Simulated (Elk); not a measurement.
# A metal with nuclear charge 80.96 (Hg–Tl)

In a virtual crystal each site holds one averaged atom with a fractional nuclear charge, a model of a random alloy or of doping without local disorder.

Elk 11.2.3 (with local patches), all-electron APW+lo, PBEsol, scalar-relativistic bands, R·Kmax = 7.5, lmax = 8, energies extrapolated to zero smearing, Fermi–Dirac smearing of 0.054 eV, spheres of 2.60 bohr, meshes bcc 14×14×14, fcc 13×13×13, hcp 13×13×7; all structures at 31.41 Å³/atom, hcp at c/a = 1.62. For eight real non-magnetic metals such differences agreed with a second LAPW code within 2 meV/atom on the same meshes, but the meshes themselves leave up to 10 meV/atom. N(EF) comes from the interpolated density of states. The volume was set, not relaxed.

Question: Which structure is lowest at this volume?

Answer: bcc, 4 meV/atom below hcp, too close to call on these meshes:

| structure | E − E(bcc, no spin) (meV/atom) | N(EF), interpolated DOS (states/eV/atom) |
| --- | --- | --- |
| bcc | 0.0 | 0.51 |
| fcc | 20.2 | 0.74 |
| hcp | 3.5 | 0.46 |

Time and hardware: 3 timed runs behind this took 23 to 58 s of wall time each, on one thread of Arm Neoverse N1. Launch command: `OMP_NUM_THREADS=1 elk`. The hosts were shared, so the times are rough.
